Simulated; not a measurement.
## Ge started on a Si site in chalcopyrite ZnSiP2, 64 atoms, charge +1

All numbers come from an electronic-structure code (PAW, plane waves, no spin–orbit coupling) at the single k point (¼, ¼, ¼) without its symmetry partners. The atoms were relaxed with PBEsol in a fixed cell; other functionals are single points on those atoms unless said otherwise. The valence top and gap of the host come from the perfect supercell at Γ, which can miss a band edge that doesn't fold there, PBEsol gap 1.13 eV, r²SCAN gap 1.50 eV. The charge correction uses an assumed dielectric constant of 11.

Cell: a = 10.705 Å, b = 10.705 Å, c = 10.445 Å, α = 90.00°, β = 90.00°, γ = 90.00°.

Nearest atoms after relaxation, from the placed atom (for vacancies from the middle of the vacant sites): P at 2.31 Å, P at 2.32 Å, P at 2.32 Å, P at 2.34 Å.

Chemical potentials μ are those of reference phases of the elements at zero temperature by the same functional (the usual solids, diamond for C, grey Sn, and the molecules H2, N2, O2, F2, Cl2, Br2 and S8).

```
functional  E(defect) − E(host) − Σ nμ + q·E_VBM (eV)  monopole (eV)  alignment (eV)  formation energy at E_F = VBM (eV)  moment (μB)              wall time, shared host
    PBEsol                                       0.61           0.17           -0.01                                0.77          0.6  4.3 s on NVIDIA GB200 (relaxation)
    r²SCAN                                       0.67           0.17           -0.01                                0.83          1.0                 6 s on NVIDIA GB200
```

r²SCAN one-electron levels near the gap (the ten most localised at most), from the host's valence top, not corrected for the charge's images:

```tsv
level (eV)	spin	filling	atoms sharing it	element of the atom with most weight
-0.20	up	0.98	52.9	spread
-0.13	down	0.02	52.6	spread
```

The charge may sit partly in a band of the host, at the cell's one k point and not at the band edge; then the formation energy is too high and the charge correction doesn't apply as it stands.

All elements are taken at their own reference at once; growth conditions shift these energies, within the limits that competing phases set.

One k point and a cell of this size can leave errors of several tenths of an eV in such numbers.
